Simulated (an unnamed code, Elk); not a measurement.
# How Ag2IBr (model structure) absorbs and reflects light

Aim: the dielectric function of Ag2IBr (model structure), and the optical constants that follow from it. The cell was made here by substitution or stacking, whether or not such a phase is known. It was built so: 1 of the 2 I atoms of the cell replaced by Br in the P4/nmm structure of AgI. The cell is first relaxed with the unnamed code.

Main program and level: Elk 11.2.3 (patched build); DFT, PBE, all-electron APW+lo, Dirac cores, scalar-relativistic bands, independent-particle optical response without local fields.

This is a report of a sequence of runs, with most program output left out.

### 1. The structure

It takes space group P4mm (No. 99, tetragonal). Conventional cell: a = 4.442 Å, b = 4.442 Å, c = 5.819 Å, α = 90.00°, β = 90.00°, γ = 90.00°. Nearest to I lie 4 Ag at 2.83 Å. Nearest to Ag lie 2 I at 2.83 Å and 2 Br at 2.83 Å and 4 Ag at 3.14 Å. Nearest to Br lie 4 Ag at 2.83 Å. 1 of the 2 I atoms of the cell replaced by Br in the P4/nmm structure of AgI. Farther neighbours and most contacts between anions are not listed.

As a file:

```cif
data_structure
_symmetry_space_group_name_H-M 'P 1'
_symmetry_Int_Tables_number 1
_cell_length_a 4.4421
_cell_length_b 4.4421
_cell_length_c 5.8194
_cell_angle_alpha 90.000
_cell_angle_beta 90.000
_cell_angle_gamma 90.000
_cell_volume 114.83
loop_
_atom_site_label
_atom_site_type_symbol
_atom_site_fract_x
_atom_site_fract_y
_atom_site_fract_z
_atom_site_occupancy
I1 I 0.50000 0.00000 0.30000 1
Ag2 Ag 0.50000 0.50000 0.00000 1
Ag3 Ag 0.00000 0.00000 0.00000 1
Br4 Br 0.00000 0.50000 0.70000 1
```

### 2. Relaxation

The structure was built or cut out here, so it is relaxed before any spectrum is computed.

This step: DFT, PBE, plane-wave PAW, default files, scalar-relativistic, relaxation (unnamed code).

The input, input.yaml:

```yaml
crystal:
  lattice:
    - [4.4421162, 0.0, 0.0]
    - [0.0, 4.4421162, 0.0]
    - [0.0, 0.0, 5.8193662]
  atoms:
    - { symbol: I, position: [0.5, 0.0, 0.3] }
    - { symbol: Ag, position: [0.5, 0.5, 0.0] }
    - { symbol: Ag, position: [0.0, 0.0, 0.0] }
    - { symbol: Br, position: [0.0, 0.5, 0.7] }
kpoints:
  mp_grid: { grid: [5, 5, 4] }
scf:
  occupations: { method: fermi_dirac, width: 0.05 }
hamiltonian:
  xc: pbe
output:
  forces: true
  stress: true
relax:
  f_tol: 0.02
  max_steps: 50
  cell: {}
```

On the command line:

```sh
$ dft run input.yaml --threads 2 --pin off --max-ram 5120MiB --backend cpu --events-out ev --progress --plain --runs-dir out
```

Run time: 37 s. Hardware: 2 threads of Arm Neoverse V2, shared host; peak memory 0.41 GiB.

The steps of the relaxation:

| step | energy less that of the first step (eV) | largest force component (eV/Å) | pressure (GPa) | volume (Å³) |
| --- | --- | --- | --- | --- |
| 1 | 0.0000 | 0.2046 | 1.68 | 114.83 |
| 2 | -0.0704 | 0.0252 | 0.29 | 126.97 |
| 3 | -0.0755 | 0.0050 | 0.07 | 129.99 |
| 4 | -0.0813 | 0.0233 | -0.05 | 134.92 |
| 5 | -0.0818 | 0.0371 | -0.19 | 134.36 |
| 6 | -0.0824 | 0.0131 | -0.08 | 133.79 |
| 7 | -0.0827 | 0.0006 | 0.00 | 133.12 |
| 8* | -0.0874 | 0.0009 | 0.05 | 133.12 |
| 9 | -0.0893 | 0.0083 | 0.06 | 135.03 |
| 10 | -0.0904 | 0.0107 | 0.05 | 138.39 |
| 11 | -0.0903 | 0.0035 | 0.01 | 139.82 |
| 12 | -0.0902 | 0.0003 | 0.00 | 140.13 |
| 13* | -0.0911 | 0.0002 | 0.00 | 140.13 |

Relaxation steps marked * repeat the geometry before them on a plane-wave basis chosen anew for their cell, so energy and pressure can jump there.

The run keeps the 8 symmetry operations that it works with, so distortions that break them were not tested.

| cell as run | before | after | change |
| --- | --- | --- | --- |
| a (Å) | 4.442 | 4.492 | +1.1 % |
| b (Å) | 4.442 | 4.492 | +1.1 % |
| c (Å) | 5.819 | 6.945 | +19.3 % |
| volume (Å³/atom) | 28.71 | 35.03 | +22.0 % |

The atoms that moved most (Å, as changes of fractional coordinates times the final cell):

| atom | dx | dy | dz | length |
| --- | --- | --- | --- | --- |
| Br4 | 0.000 | 0.000 | 0.363 | 0.363 |
| I1 | 0.000 | 0.000 | -0.299 | 0.299 |
| Ag2 | 0.000 | 0.000 | -0.032 | 0.032 |
| Ag3 | 0.000 | 0.000 | -0.032 | 0.032 |

The relaxed structure:

```cif
data_structure
_symmetry_space_group_name_H-M 'P 1'
_symmetry_Int_Tables_number 1
_cell_length_a 4.4920
_cell_length_b 4.4920
_cell_length_c 6.9446
_cell_angle_alpha 90.000
_cell_angle_beta 90.000
_cell_angle_gamma 90.000
_cell_volume 140.13
loop_
_atom_site_label
_atom_site_type_symbol
_atom_site_fract_x
_atom_site_fract_y
_atom_site_fract_z
_atom_site_occupancy
I1 I 0.50000 0.00000 0.25699 1
Ag2 Ag 0.50000 0.50000 0.99540 1
Ag3 Ag 0.00000 0.00000 0.99540 1
Br4 Br 0.00000 0.50000 0.75222 1
```

The relaxation ends with a largest force component of 2.4e-4 eV/Å and a pressure of 0.00 GPa.

### 3. Ground state

First the ground state: is it a metal or has it a gap?

This step: DFT, PBE, all-electron APW+lo, Dirac cores, scalar-relativistic bands, ground state (Elk 11.2.3 (patched build)).

The input, elk.in:

```
tasks
  0
  120

xctype
  20

nempty
  10

lorbcnd
  .true.

rgkmax
  7.0

swidth
  0.0018375

maxscl
  100

epsengy
  1e-05

sppath
  './'

avec
  8.4887377976 0.0000000000 0.0000000000
  0.0000000000 8.4887377976 0.0000000000
  0.0000000000 0.0000000000 13.1233399289

atoms
  3
  'I.in'
  1
  0.5000000000 0.0000000000 0.2569884762   0.000 0.000 0.000
  'Ag.in'
  2
  0.5000000000 0.5000000000 0.9953973780   0.000 0.000 0.000
  1.0000000000 0.0000000000 0.9953973780   0.000 0.000 0.000
  'Br.in'
  1
  0.0000000000 0.5000000000 0.7522167679   0.000 0.000 0.000

ngridk
  5 5 3
```

On the command line:

```sh
$ OMP_NUM_THREADS=2 elk
```

This step gave:

```
total energy           : -20360 Ha
Fermi energy           : 1.671 eV
DOS at the Fermi level : 4.15e-7 states/eV/cell
gap on the k-mesh      : 1.567 eV
direct gap on the mesh : 1.567 eV
```

There is a gap, 1.57 eV on this mesh (points off the mesh can give less), so no carriers' term is needed.

### 4. Independent particles

With the density converged, the vertical transitions are summed over the zone.

This step: DFT, PBE, all-electron APW+lo, Dirac cores, scalar-relativistic bands, independent-particle optical response without local fields (Elk 11.2.3 (patched build)).

elk.in: that of step 3 with these lines changed.

```diff
@@ -1,4 +1,7 @@
 tasks
-  0
-  120
+  121
+
+optcomp
+  1 1
+  3 3
 
@@ -17,9 +20,7 @@
 swidth
-  0.0018375
+  0.0110248
 
-maxscl
-  100
-
-epsengy
-  1e-05
+wplot
+  400 100 0
+  0.0 0.91873
```

On the command line:

```sh
$ OMP_NUM_THREADS=2 elk
```

Read-outs, printed or worked out from the files:

```
electronic dielectric constant ε∞, mean over x, y and z (by symmetry where fewer were run) : 4.688
```

Sum at mesh points, not converged in k; values under the direct gap are tails of Lorentzian lines. Table of Im ε by photon energy; read off at these points:

| photon energy (eV) | E ∥ x | E ∥ z |
| --- | --- | --- |
| 0.00 | 0 | 0 |
| 0.50 | 0.0683 | 0.0488 |
| 1.00 | 0.195 | 0.114 |
| 1.50 | 0.633 | 0.248 |
| 2.00 | 0.769 | 0.667 |
| 2.50 | 1.25 | 1.01 |
| 3.00 | 1.40 | 1.81 |
| 3.50 | 1.86 | 2.42 |
| 4.00 | 1.80 | 3.01 |
| 4.50 | 2.07 | 3.26 |
| 5.00 | 2.84 | 3.74 |
| 5.50 | 3.97 | 4.04 |
| 6.00 | 6.86 | 4.51 |
| 6.37 | 7.56 | 5.12 |
| 6.50 | 7.52 | 5.48 |
| 6.56 | 7.44 | 5.54 |
| 7.00 | 6.22 | 4.61 |
| 7.50 | 5.15 | 4.13 |
| 8.00 | 4.13 | 3.40 |
| 8.50 | 2.94 | 3.35 |
| 9.00 | 2.18 | 2.81 |
| 9.50 | 1.74 | 2.41 |
| 10.00 | 1.44 | 1.87 |
| 10.50 | 1.45 | 1.69 |
| 11.00 | 1.39 | 1.65 |
| 11.50 | 1.32 | 1.47 |
| 12.00 | 1.14 | 1.29 |
| 12.50 | 1.06 | 1.12 |
| 13.00 | 1.01 | 1.13 |
| 13.50 | 0.994 | 1.000 |
| 14.00 | 1.12 | 0.954 |
| 14.50 | 1.07 | 1.05 |
| 15.00 | 0.965 | 1.06 |
| 15.50 | 0.941 | 0.943 |
| 16.00 | 0.843 | 0.916 |
| 16.50 | 0.756 | 0.790 |
| 17.00 | 0.768 | 0.815 |
| 17.50 | 0.645 | 0.672 |
| 18.00 | 0.567 | 0.621 |
| 18.50 | 0.535 | 0.555 |
| 19.00 | 0.524 | 0.440 |
| 19.50 | 0.453 | 0.407 |
| 20.00 | 0.416 | 0.404 |
| 20.50 | 0.380 | 0.394 |
| 21.00 | 0.367 | 0.387 |
| 21.50 | 0.378 | 0.412 |
| 22.00 | 0.365 | 0.385 |
| 22.50 | 0.343 | 0.337 |

Sum at mesh points, not converged in k. The reflectivity at normal incidence by photon energy; read off at these points:

| photon energy (eV) | E ∥ x (%) | E ∥ z (%) |
| --- | --- | --- |
| 0.00 | 13.7 | 13.3 |
| 0.50 | 13.9 | 13.4 |
| 1.00 | 14.4 | 13.8 |
| 1.50 | 15.1 | 14.7 |
| 2.00 | 15.5 | 15.7 |
| 2.50 | 15.5 | 17.0 |
| 3.00 | 15.7 | 17.7 |
| 3.50 | 16.3 | 17.8 |
| 4.00 | 16.3 | 19.3 |
| 4.50 | 17.4 | 18.7 |
| 5.00 | 20.2 | 19.8 |
| 5.50 | 23.3 | 20.4 |
| 6.00 | 29.3 | 22.0 |
| 6.50 | 32.6 | 25.8 |
| 6.69 | 33.4 | 27.1 |
| 7.00 | 33.5 | 25.5 |
| 7.50 | 33.7 | 26.5 |
| 8.00 | 35.8 | 23.3 |
| 8.19 | 36.3 | 22.9 |
| 8.50 | 35.3 | 24.1 |
| 9.00 | 32.5 | 25.4 |
| 9.50 | 28.9 | 24.8 |
| 10.00 | 22.0 | 22.8 |
| 10.50 | 18.0 | 18.1 |
| 11.00 | 17.2 | 18.3 |
| 11.50 | 16.9 | 17.9 |
| 12.00 | 15.0 | 17.4 |
| 12.50 | 13.2 | 14.4 |
| 13.00 | 10.7 | 13.4 |
| 13.50 | 9.81 | 12.0 |
| 14.00 | 10.2 | 9.84 |
| 14.50 | 11.9 | 9.54 |
| 15.00 | 11.0 | 11.6 |
| 15.50 | 11.9 | 11.6 |
| 16.00 | 12.4 | 11.8 |
| 16.50 | 10.4 | 10.9 |
| 17.00 | 10.7 | 11.6 |
| 17.50 | 11.9 | 11.6 |
| 18.00 | 9.62 | 11.2 |
| 18.50 | 8.15 | 10.8 |
| 19.00 | 8.35 | 9.53 |
| 19.50 | 7.92 | 6.88 |
| 20.00 | 6.74 | 6.20 |
| 20.50 | 6.08 | 5.53 |
| 21.00 | 4.91 | 4.73 |
| 21.50 | 4.64 | 4.91 |
| 22.00 | 4.74 | 5.45 |
| 22.50 | 4.46 | 5.08 |

Sum at mesh points, not converged in k; values under the direct gap are tails of Lorentzian lines. The loss function −Im 1/ε at q → 0 by energy loss; read off at these points:

| energy loss (eV) | E ∥ x | E ∥ z |
| --- | --- | --- |
| 0.00 | 0 | 0 |
| 0.50 | 0.00299 | 0.00226 |
| 1.00 | 0.00796 | 0.00502 |
| 1.50 | 0.0241 | 0.00982 |
| 2.00 | 0.0280 | 0.0237 |
| 2.50 | 0.0465 | 0.0309 |
| 3.00 | 0.0519 | 0.0536 |
| 3.50 | 0.0660 | 0.0756 |
| 4.00 | 0.0640 | 0.0846 |
| 4.50 | 0.0652 | 0.108 |
| 5.00 | 0.0678 | 0.119 |
| 5.50 | 0.0726 | 0.132 |
| 6.00 | 0.0907 | 0.139 |
| 6.50 | 0.122 | 0.149 |
| 7.00 | 0.160 | 0.206 |
| 7.50 | 0.193 | 0.240 |
| 8.00 | 0.224 | 0.291 |
| 8.50 | 0.293 | 0.297 |
| 9.00 | 0.392 | 0.353 |
| 9.50 | 0.511 | 0.409 |
| 10.00 | 0.679 | 0.526 |
| 10.50 | 0.688 | 0.590 |
| 11.00 | 0.719 | 0.606 |
| 11.50 | 0.756 | 0.679 |
| 12.00 | 0.869 | 0.774 |
| 12.50 | 0.913 | 0.880 |
| 12.69 | 0.933 | 0.859 |
| 13.00 | 0.902 | 0.862 |
| 13.50 | 0.882 | 0.944 |
| 14.00 | 0.787 | 0.922 |
| 14.50 | 0.880 | 0.823 |
| 15.00 | 0.951 | 0.879 |
| 15.50 | 1.00 | 0.992 |
| 16.00 | 1.13 | 1.03 |
| 16.50 | 1.17 | 1.15 |
| 17.00 | 1.17 | 1.14 |
| 17.50 | 1.42 | 1.36 |
| 17.69 | 1.47 | 1.35 |
| 18.00 | 1.43 | 1.43 |
| 18.50 | 1.36 | 1.54 |
| 18.87 | 1.38 | 1.68 |
| 19.00 | 1.40 | 1.66 |
| 19.37 | 1.47 | 1.45 |
| 19.50 | 1.46 | 1.38 |
| 20.00 | 1.35 | 1.28 |
| 20.50 | 1.28 | 1.19 |
| 21.00 | 1.11 | 1.07 |
| 21.50 | 1.06 | 1.09 |
| 22.00 | 1.08 | 1.18 |
| 22.50 | 1.03 | 1.13 |

At chosen wavelengths:

| wavelength (nm) | n x | k x | R (%) x | 1/α x | n z | k z | R (%) z | 1/α z |
| --- | --- | --- | --- | --- | --- | --- | --- | --- |
| 1064 | 2.24 | 0.064 | 14.8 | 1.3 µm | 2.20 | 0.033 | 14.1 | 2.6 µm |
| 633 | 2.27 | 0.160 | 15.3 | 314 nm | 2.30 | 0.137 | 15.7 | 368 nm |
| 450 | 2.25 | 0.299 | 15.5 | 120 nm | 2.40 | 0.324 | 17.7 | 110 nm |
| 365 | 2.28 | 0.386 | 16.3 | 75 nm | 2.34 | 0.514 | 18.1 | 57 nm |
| 308 | 2.27 | 0.400 | 16.4 | 61 nm | 2.35 | 0.651 | 19.3 | 38 nm |
| 248 | 2.48 | 0.572 | 20.2 | 35 nm | 2.21 | 0.845 | 19.8 | 23 nm |
| 193 | 2.32 | 1.628 | 32.1 | 9.4 nm | 2.12 | 1.248 | 24.9 | 12 nm |

Below the direct gap, k and the depth come from the tails of the Lorentzian lines, not from transitions.

Rows near the edge hang on the gap, which this functional as a rule makes too small, and phonon-assisted absorption is left out.

### 5. Outcome

- electronic dielectric constant ε∞, mean over x, y and z (by symmetry where fewer were run) (independent particles): 4.69

In words: At this level (PBE, independent particles) Ag2IBr has a mean ε∞ = 4.69 and n = 2.21 at 1550 nm (E ∥ x). The cell grew by 22.0 % in volume. On the mesh the gap is 1.57 eV and the least direct gap 1.57 eV. The static values by axis are 4.73 (x), 4.61 (z). Excitons and phonon-assisted transitions are missing, and so are local fields; PBE gaps are as a rule too small, which pulls the onset down and ε∞ up. Spin-orbit coupling is left out although heavy atoms are present. The curves end at 23 eV, about where the summed bands run out. The cell grew by 22 % in the relaxation, which can come from the guessed start or, where layers or molecules are weakly bound, from the missing dispersion term; a larger cell lowers ε. The sum runs over mesh points 0.30 Å⁻¹ apart with no interpolation, so peaks are partly noise of the mesh, and static values can be far off. Besides steps told in other documents, this task had 1 step that the program refused or didn't finish; those not told in a step above aren't shown.

[Machine, clock and banner lines and Python warnings are left out of the logs.]

[Logs are printed without paths, hosts, clocks, repeated set-up lines and the standing remarks that a program may print on its own settings, such as how far it seeks lower states.]

[Hosts, paths, dates, database ids (printed as entryN), source tags and the programs' standing remarks are cut or masked in the printed files.]
